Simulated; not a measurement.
Zone-centre phonons of InAs: input and output

These are results of DFT PBE0, scalar-relativistic, plane waves, PAW, not measurements.

Launched with:
```bash
dft run input.yaml --threads 4 --pin off --max-ram 12288MiB --backend cpu --events-out ev --progress --plain --runs-dir out
```

Input (bare energies are in eV):
```yaml
crystal:
  lattice:
    - [0.0, 2.8368, 2.8368]
    - [2.8368, 0.0, 2.8368]
    - [2.8368, 2.8368, 0.0]
  atoms:
    - { symbol: In, position: [0.0, 0.0, 0.0] }
    - { symbol: As, position: [0.5, 0.5, 0.5] }
basis:
  ecutwfc: 420
kpoints:
  mp_grid: { grid: [10, 10, 10] }
hamiltonian:
  xc: pbe0
scf:
  occupations: { method: fermi_dirac, width: 0.15 }
output:
  eigenvalues: true
phonons:
  method: fd
  eigenvectors: true
  amplitude: 0.01
  supercell: [1, 1, 1]
```

The end of the output:
```
--- Phonons: 2 displaced members + reference (amplitude 0.01 Å, Σ member SCF iterations 27) ---
  symmetry images taken by strict's conditions (phonons.symmetry_images: auto; settled by no image being taken that strict refuses)
  ASR residual: 1.706e-4 → 0.000e0 eV/Å²; symmetrization residual: 1.990e-6 eV/Å²
  largest component of a force at the reference: 3.8e-29 eV/Å
  ASR residual per site (eV/Å²): 7.96e-5 1.71e-4
  Γ frequencies (cm⁻¹): 0.00 0.00 0.00 111.34 111.34 111.34
  density of states and harmonic sums: on the 19×19×19 q-mesh, interpolated from the force constants of a 1×1×1 supercell (no non-analytic term)
  largest difference from the sums on the solved wave vectors: F 6.89e-1 eV, S 9.47e-4 and C_V 2.58e-4 eV/K
  zero-point energy: 0.028393 eV/cell skipped modes (ω ≤ 0): 3   left out of the sums: 7.29e-5 of the cell's modes: C_V's classical limit lies that fraction below 3 k_B per atom; for a crystal, a wire or a layer, F and S can be off by ...
```

The run took 68 s on 4 threads of AMD EPYC 9R45 96-Core Processor (Zen 5), on a shared host, peak memory 6.4 GiB.

The cell is the ideal cubic rocksalt prototype; this isn't the usual structure of the compound. In a metal, frequencies and elastic constants depend on the k mesh and the smearing, soft modes and shear constants most.